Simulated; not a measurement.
Molecular dynamics on a 2×2×2 supercell (16 atoms) of GaAs (rocksalt), relaxed with r2SCAN. Forces come from PBEsol: Langevin thermostat and barostat (NPT), 800 K, steps of 1 fs. Classical nuclei, no spin polarisation; a few dozen steps show the first response, not equilibrium. The structure comes from a prototype and may be hypothetical.

```yaml
crystal:
  lattice:
    - [0.0, 5.3290494346, 5.3290494346]
    - [5.3290494346, 0.0, 5.3290494346]
    - [5.3290494346, 5.3290494346, 0.0]
  atoms:
    - { symbol: Ga, position: [0.0, 0.0, 0.0] }
    - { symbol: As, position: [0.25, 0.25, 0.25] }
    - { symbol: Ga, position: [0.0, 0.0, 0.5] }
    - { symbol: As, position: [0.25, 0.25, 0.75] }
    - { symbol: Ga, position: [0.0, 0.5, 0.0] }
    - { symbol: As, position: [0.25, 0.75, 0.25] }
    - { symbol: Ga, position: [0.0, 0.5, 0.5] }
    - { symbol: As, position: [0.25, 0.75, 0.75] }
    - { symbol: Ga, position: [0.5, 0.0, 0.0] }
    - { symbol: As, position: [0.75, 0.25, 0.25] }
    - { symbol: Ga, position: [0.5, 0.0, 0.5] }
    - { symbol: As, position: [0.75, 0.25, 0.75] }
    - { symbol: Ga, position: [0.5, 0.5, 0.0] }
    - { symbol: As, position: [0.75, 0.75, 0.25] }
    - { symbol: Ga, position: [0.5, 0.5, 0.5] }
    - { symbol: As, position: [0.75, 0.75, 0.75] }
kpoints:
  mp_grid: { grid: [2, 2, 2] }
hamiltonian:
  xc: pbesol
scf:
  occupations: { method: fermi_dirac, width: 0.069 }
md:
  ensemble: npt_langevin
  temperature: 800
  timestep: 1.0
  n_steps: 20
  initial_velocities: maxwell_boltzmann
  seed: 3777
```

Command: `dft run input.yaml --threads 4 --pin off --max-ram 3686MiB --backend cpu --events-out ev --progress --plain --runs-dir out`. Wall time 2.9 min on 4 threads of Arm Neoverse N1, on a shared host; peak host memory 1.5 GiB.

```tsv
step	t (fs)	T (K)	free energy F from step 0 (meV/atom)	kinetic energy (meV/atom)	pressure (GPa)	volume (Å³/atom)	largest force (eV/Å)
0	0	750	0.0	96.9	1.45	18.92	0.00
1	1	734	0.0	94.8	1.44	18.92	0.06
2	2	732	-0.1	94.6	1.43	18.92	0.12
3	3	750	-0.2	97.0	1.44	18.92	0.19
4	4	748	-0.4	96.7	1.46	18.92	0.25
5	5	752	-0.5	97.2	1.49	18.91	0.30
6	6	780	-0.8	100.8	1.53	18.91	0.35
7	7	784	-1.0	101.3	1.55	18.91	0.39
8	8	790	-1.3	102.2	1.55	18.91	0.42
9	9	753	-1.6	97.3	1.52	18.91	0.45
10	10	736	-2.0	95.2	1.49	18.92	0.47
11	11	776	-2.4	100.3	1.47	18.94	0.49
12	12	770	-2.8	99.5	1.42	18.96	0.50
13	13	720	-3.3	93.0	1.32	18.98	0.51
14	14	678	-3.8	87.6	1.23	19.01	0.52
15	15	690	-4.3	89.2	1.18	19.04	0.52
16	16	680	-4.7	87.9	1.12	19.07	0.52
17	17	709	-5.1	91.6	1.08	19.10	0.52
18	18	699	-5.5	90.4	1.02	19.14	0.51
19	19	714	-5.9	92.3	0.97	19.18	0.50
20	20	687	-6.3	88.9	0.88	19.22	0.50
```

The temperature starts at 750 K, is lowest at step 14 (678 K, 14 fs) and ends at 687 K.

Positions (Å) and forces (eV/Å) at step 20:
```
cell (Å): 0.000 5.357 5.357; 5.357 0.000 5.357; 5.357 5.357 0.000
Ga   0.041   0.006  -0.046    -0.056   0.005   0.109
As   2.704   2.715   2.693     0.316  -0.115   0.027
Ga   2.596   2.716  -0.163     0.269  -0.014   0.282
As   5.307   5.355   2.667     0.142  -0.244  -0.218
Ga   2.656   0.006   2.626    -0.113   0.265   0.048
As   5.403   2.662   5.409     0.032  -0.058   0.212
Ga   5.361   2.674   2.719    -0.244   0.081  -0.045
As   8.041   5.393   5.324     0.015   0.009  -0.163
Ga   0.041   2.691   2.713    -0.005   0.049   0.078
As   2.754   5.330   5.340     0.350  -0.285  -0.225
Ga   2.736   5.356   2.673    -0.215   0.022   0.028
As   5.382   7.967   5.399     0.028  -0.465  -0.095
Ga   2.714   2.607   5.421     0.024   0.148  -0.075
As   5.285   5.433   8.062     0.034   0.138   0.190
Ga   5.465   5.236   5.362    -0.196   0.199  -0.004
As   7.928   8.164   8.031    -0.382   0.267  -0.147
```

Overlapping bands make a metal at that level, for which these meshes are coarse; small forces, stresses and energy differences are uncertain. A small overlap in a semilocal functional can be an artefact that a hybrid or GW lifts.
